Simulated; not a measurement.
An input:

```yaml
crystal:
  lattice:
    - [0.0, 2.0563573269, 2.0563573269]
    - [2.0563573269, 0.0, 2.0563573269]
    - [2.0563573269, 2.0563573269, 0.0]
  atoms:
    - { symbol: Ti, position: [0.0, 0.0, 0.0] }
hamiltonian:
  xc: r2scan
  pseudopotentials:
    kind: paw
    paw:
      Ti: "pseudopotentials/Ti.paw"
basis:
  ecutwfc: 500
  fft_grid_basis: typed
kpoints:
  mp_grid: { grid: [22, 22, 22], shift: [0, 0, 0] }
magnetization:
  spin_polarized: false
scf:
  occupations: { method: fermi_dirac, width: 0.1 }
```

and its output:

```
Engine: dft, x86_64-unknown-linux-gnu
Pseudopotentials: kind: paw
Pseudopotential: Ti, paw, valence charge 12, recommended cutoff 500 eV (meta_gga) 
Functional definition: r2SCAN
  parameter k0 = 0.174
  parameter k1 = 0.065
  parameter a1 = 4.9479
  exchange = r2scan_x(k0 = k0, k1 = k1, a1 = a1)
  correlation = r2scan_c
Crystal: 1 atoms, lattice volume = 17.391 Å³
Basis set: ecut = 500 eV, 459 PW (Γ), exchange–correlation on 96×96×96 points (64 copies of the dense FFT grid, shifted against one another)
Bands: 10, of which v1, the nominal top of the filled ones, is band 6 counted from 1 (5 counted from 0)
Symmetry: 48 space group operations
Space group: Fm-3m (ITA 225), of the structure as read, at distance tolerance 2.6e-5 Å
k-points: 328 of 10648
Non-local potential: Ti, projectors of the file, l = 0: 3, l = 1: 2, l = 2: 3, l = 3: 1
PAW form: soft (Blöchl's): semilocal exchange-correlation on the pseudo side does not see the compensation charge
PAW frozen core: Ti, regenerated for the run's functional (the file was generated under x = pbe(κ = 0.804, μ = 0.2195149727645171), c = pbe(β = 0.06672455060314922))
PAW one-centre angular grid: Ti, 590 points (default); XC on 160 Gauss nodes
Initial density: superposition of atomic densities (neutral atoms: chi_scale 0, normalization atom), corrected by the library's trained network
Initial wavefunctions: pseudopotential atomic-orbital guess
Functional: x = r2scan, c = r2scan; τ floored in thin density (d = 2e-4 eV/Å³)
SCF iter   1: F=—  HF=-2504.306611 eV  |F-HF|=—  |Δ(HF+E_count)|=         —  Δρ=1.54e-2  dr2=3.81e-2  dr2_τ=7.97e-3  ethr=1.77e-3  ⟨swp⟩=4.4  Hψ=17980  notcnv=0
SCF iter   2: F=—  HF=-2504.324482 eV  |F-HF|=—  |Δ(HF+E_count)|=   1.79e-2  Δρ=4.93e-3  dr2=2.81e-3  dr2_τ=8.67e-4  ethr=3.18e-4  ⟨swp⟩=2.8  Hψ=8900  notcnv=0
SCF iter   3: F=—  HF=-2504.323948 eV  |F-HF|=—  |Δ(HF+E_count)|=   5.34e-4  Δρ=1.71e-3  dr2=1.62e-4  dr2_τ=7.11e-5  ethr=2.34e-5  ⟨swp⟩=3.0  Hψ=6532  notcnv=0
SCF iter   4: F=—  HF=-2504.324380 eV  |F-HF|=—  |Δ(HF+E_count)|=   4.32e-4  Δρ=1.42e-4  dr2=1.50e-6  dr2_τ=4.30e-7  ethr=1.35e-6  ⟨swp⟩=2.0  Hψ=5263  notcnv=0
SCF iter   5: F=—  HF=-2504.324387 eV  |F-HF|=—  |Δ(HF+E_count)|=   6.37e-6  Δρ=2.99e-5  dr2=7.99e-8  dr2_τ=8.23e-9  ethr=1.25e-8  ⟨swp⟩=2.2  Hψ=4962  notcnv=0
SCF iter   6: F=-2504.324387 eV  HF=-2504.324387 eV  |F-HF|=9.99e-9  |Δ(HF+E_count)|=   1.23e-7  Δρ=7.30e-6  dr2=6.28e-9  dr2_τ=8.59e-10  ethr=6.65e-10  ⟨swp⟩=1.0  Hψ=9885  notcnv=0
SCF 1 converged in 6 iterations: F = -2504.324387 eV  dr2 = 6.28e-9
SCF converged after 6 iterations
Free energy (F): -2504.324387 eV
Harris-Foulkes:  -2504.324387 eV  (|F-HF|=9.99e-9)
Internal energy: -2504.272989 eV  (E = F + TS)
E sigma→0 (E₀):  -2504.298688 eV
Entropy (-TS):   -0.051397 eV (-51.397 meV/atom)
Fermi energy:    13.229815 eV
--- Per-component energies (eV) ---
  E_band       = -170.717587
  E_kinetic    = 272.437793
  E_local      = -810.108010  (includes V_loc(G=0)·N_el)
  E_nonlocal   = 7.333371
  E_hartree    = 331.602632
  E_xc         = -92.770360
  E_vxc        = -132.646376  (∫ρ·V_xc dr)
  E_paw        = -1056.716903  (= ΣΔE_a)
  E_vpaw       = -180.089110  (= ΣTr[D̂ρ^β])
  E_aug_tail   = 0.000090  (compensation charges beyond the density's cutoff)
  E_vtau       = 9.151981  (kinetic-family band-sum trace: ∫τ·v_τ [+ j·A + Jᵃ·Aᵃ] dr)
  E_ewald      = -1155.798145
  E_core_change = -0.253457  (= ΣΔE_core)
  E_smearing   = -0.051397  (= −TS)
  E_closure    = 0.000000  (closes the sum)
  Σ components = -2504.324387   (vs F -2504.324387, Δ=0.00e0)
```

Command:

```sh
dft run input.yaml --threads 1 --pin off --max-ram 3584MiB --backend cpu --events-out ev --progress --plain --runs-dir out
```

On 1 thread of Intel(R) Xeon(R) Platinum 8259CL CPU @ 2.50GHz (Skylake/Cascade Lake) (shared host) this took about 10 s of wall time and 10 s of CPU time.
